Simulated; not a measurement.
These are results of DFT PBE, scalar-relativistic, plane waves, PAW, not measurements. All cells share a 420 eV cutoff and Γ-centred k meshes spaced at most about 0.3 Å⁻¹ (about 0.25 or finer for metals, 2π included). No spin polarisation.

All energies are static (0 K, no zero-point motion).

Two forms of Lu3Au were relaxed alike.

A.

```cif
data_structure
_symmetry_space_group_name_H-M 'Fm-3m'
_symmetry_Int_Tables_number 225
_cell_length_a 7.3421
_cell_length_b 7.3421
_cell_length_c 7.3421
_cell_angle_alpha 90.000
_cell_angle_beta 90.000
_cell_angle_gamma 90.000
_cell_volume 395.79
loop_
_atom_site_label
_atom_site_type_symbol
_atom_site_symmetry_multiplicity
_atom_site_Wyckoff_symbol
_atom_site_fract_x
_atom_site_fract_y
_atom_site_fract_z
_atom_site_occupancy
Lu1 Lu 8 c 0.25000 0.75000 0.75000 1
Lu2 Lu 4 b 0.50000 0.00000 0.00000 1
Au1 Au 4 a 0.00000 0.00000 0.00000 1
```

B.

```cif
data_structure
_symmetry_space_group_name_H-M 'Pm-3n'
_symmetry_Int_Tables_number 223
_cell_length_a 5.8296
_cell_length_b 5.8296
_cell_length_c 5.8296
_cell_angle_alpha 90.000
_cell_angle_beta 90.000
_cell_angle_gamma 90.000
_cell_volume 198.11
loop_
_atom_site_label
_atom_site_type_symbol
_atom_site_symmetry_multiplicity
_atom_site_Wyckoff_symbol
_atom_site_fract_x
_atom_site_fract_y
_atom_site_fract_z
_atom_site_occupancy
Lu1 Lu 6 c 0.25000 0.00000 0.50000 1
Au1 Au 2 a 0.00000 0.00000 0.00000 1
```

Problem. Which would you expect to be lower, and how large is the difference?

Solution. B is lower, by 72 meV/atom. A has the BiF3 (D0_3) type, space group Fm-3m (No. 225), 24.7 Å³/atom and no gap on its mesh; B has the A15 type, space group Pm-3n (No. 223), 24.8 Å³/atom and no gap. Counting all near atoms (those within 1.25 times the shortest distance at each site; a plus sign parts nearer from farther groups), A has Lu 8+6, Au 8+6 and B has Lu 2+12, Au 12. In A, around Lu on a site of symmetry -43m lie 4 Au at 3.18 Å, 4 Lu at 3.18 Å and 6 Lu at 3.67 Å; Lu on a site of symmetry m-3m has 8 Lu at 3.18 Å and 6 Au at 3.67 Å; around Au lie 8 Lu at 3.18 Å and 6 Lu at 3.67 Å. In B, Lu is surrounded by 2 Lu at 2.91 Å, 4 Au at 3.26 Å and 8 Lu at 3.57 Å; Au has 12 Lu at 3.26 Å. Both come from invented guesses.

Spin–orbit coupling, which can matter for Au, is left out. Cells relaxed within their symmetry can be saddle points.
